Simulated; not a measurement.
Is this ScF3 structure stable?

It was reached by relaxing an invented guess, and it needn't be the stable form of this composition.

Level of theory: DFT PBE, scalar-relativistic, plane waves, PAW. Settings of the last relaxation (8-atom cell): 420 eV, 6×6×6 k points, Gaussian smearing of 0.02 eV, no spin polarisation.

```yaml
crystal:
  lattice:
    - [5.20825, 0.00000, 0.00000]
    - [-2.60412, 4.51047, 0.00000]
    - [0.00000, 0.00000, 4.89209]
  atoms:
    - { symbol: Sc, position: [0.33333, 0.66667, 0.75000] }
    - { symbol: Sc, position: [0.66667, 0.33333, 0.25000] }
    - { symbol: F, position: [0.00000, 0.62270, 0.50000] }
    - { symbol: F, position: [0.37730, 0.37730, 0.50000] }
    - { symbol: F, position: [0.62270, 0.00000, 0.50000] }
    - { symbol: F, position: [0.00000, 0.37730, 0.00000] }
    - { symbol: F, position: [0.62270, 0.62270, 0.00000] }
    - { symbol: F, position: [0.37730, 0.00000, 0.00000] }
```

Energies over the elements count from the elements' standard structures at the same level (F₂ as a molecule), with no fitted energy shifts.

Question: These tests were run: energy against the elements; random kick, then relaxation without symmetry; phonons on a 2×2×2 q mesh. What do they show?

Answer:

| test | result |
| --- | --- |
| energy against the elements | −3.930 eV/atom |
| random kick, then relaxation without symmetry | returns |
| phonons on a 2×2×2 q mesh | no imaginary mode on the mesh, but the interpolation dips to 17i cm⁻¹ between its points |

It fails none of these tests outright. Whether a mixture of other phases lies lower isn't tested here. Undecided within the accuracy: phonons on a 2×2×2 q mesh.

The kick test ran on a coarse mesh. The run for the phonons used a 6×6×6 k mesh.

Wall time of the runs, where recorded: PBE single point (8 atoms), 5.2 s; PBE cell relaxation (3 runs, 8 atoms), 16 to 54 s each; PBE phonon run, 25 min. They ran on one thread of Arm Neoverse V1. Launch command: `dft run input.yaml --threads 1 --pin off --max-ram 2560MiB --backend cpu --events-out ev --progress --plain --runs-dir out`. Each time covers all that its run computed. The hosts were shared, so the times are rough. The program was a development build.
